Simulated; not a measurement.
**Cs2Bi2B3Ir2 under compression: one row to predict**

It was reached by relaxing an invented guess, and it needn't be the stable form of this composition.

These are results of DFT PBE, scalar-relativistic, plane waves, PAW, not measurements. Cutoff 420 eV, Γ-centred 6×6×2 mesh (9-atom cell), Gaussian smearing of 0.10 eV, no spin polarisation.

```
CELL_PARAMETERS angstrom
4.96473 0.00000 0.00000
-2.48237 4.29959 0.00000
0.00000 0.00000 14.40187
ATOMIC_POSITIONS crystal
Cs 0.66667 0.33333 0.32070
Cs 0.33333 0.66667 0.67930
B 0.00000 0.50000 0.00000
B 0.50000 0.00000 0.00000
B 0.50000 0.50000 0.00000
Bi 0.00000 0.00000 0.84101
Bi 0.00000 0.00000 0.15899
Ir 0.66667 0.33333 0.91032
Ir 0.33333 0.66667 0.08968
```

The cell was set to several volumes, with shape and atoms relaxed at each where symmetry leaves them free. Pressure is positive in compression, and energies count from the lowest row. No row has a gap on its mesh.

| row | V (Å³/atom) | P (GPa) | ΔE (meV/atom) |
| --- | --- | --- | --- |
| 1 | 30.060 | 0.49 | 5.7 |
| 2 | 31.084 | ? | ? |
| 3 | 32.109 | 0.25 | 1.5 |
| 4 | 33.134 | 0.12 | 0.4 |
| 5 | 34.159 | 0.01 | 0.0 |
| 6 | 35.183 | -0.08 | 0.2 |
| 7 | 36.208 | -0.13 | 0.8 |
| 8 | 37.574 | -0.17 | 2.0 |

Problem. Find B = −V·ΔP/ΔV from rows 4 and 6 and from rows 1 and 3, and from the two its slope B′ and its value B0 at zero pressure.

Solution. Rows 4 and 6 give −(33.134 + 35.183)/2 × (-0.08 − (0.12))/(35.183 − 33.134) = 3.3 GPa at a mean pressure of 0.02 GPa. Rows 1 and 3 give −(30.060 + 32.109)/2 × (0.25 − (0.49))/(32.109 − 30.060) = 3.6 GPa at a mean pressure of 0.37 GPa. So B′ = (3.6 − 3.3)/(0.37 − (0.02)) = 0.86 and B0 = 3.3 − 0.86 × (0.02) = 3.3 GPa. A third-order Birch–Murnaghan fit to all the energies gives B0 = 2.6 GPa and B′ = 4.8.

Problem. Estimate the pressure and energy of row 2.

Solution. From row 5, V0 = 34.159 × (1 + (0.01)/3.3) = 34.263 Å³/atom. Murnaghan's form P = (B0/B′)·[(V0/V)^B′ − 1] gives (3.3/0.86) × [(34.263/31.084)^0.86 − 1] = 0.34 GPa; the computed pressure is 0.35 GPa, so the estimate is off by -0.01 GPa. The work of compression from row 3, with the mean of the two pressures, gives ΔE = 1.5 + (0.34 + 0.25)/2 × (32.109 − 31.084)/160.2 × 1000 = 3.4 meV/atom (1 eV/Å³ = 160.2 GPa); the computed value is 3.2 meV/atom.

Spin–orbit coupling, which can matter for Bi and Ir, is left out. All volumes keep the k mesh of the relaxed cell. A later test with randomly moved atoms came back to the same energy, though modes that don't fit the test's cell weren't probed.

Wall-clock times with 9 atoms in the input, where recorded: PBE cell relaxation (2 runs), 60 s to 2.7 min each; PBE fixed-volume relaxation (7 runs), 2.2 to 3 min each. They ran on one thread of Intel Xeon at 2.5 GHz (Skylake/Cascade Lake). Launch command: `dft run input.yaml --threads 1 --pin off --max-ram 2560MiB --backend cpu --events-out ev --progress --plain --runs-dir out`. The times give a sense of scale, and aren't a controlled comparison. The hosts were shared with other jobs. The program was a development build.
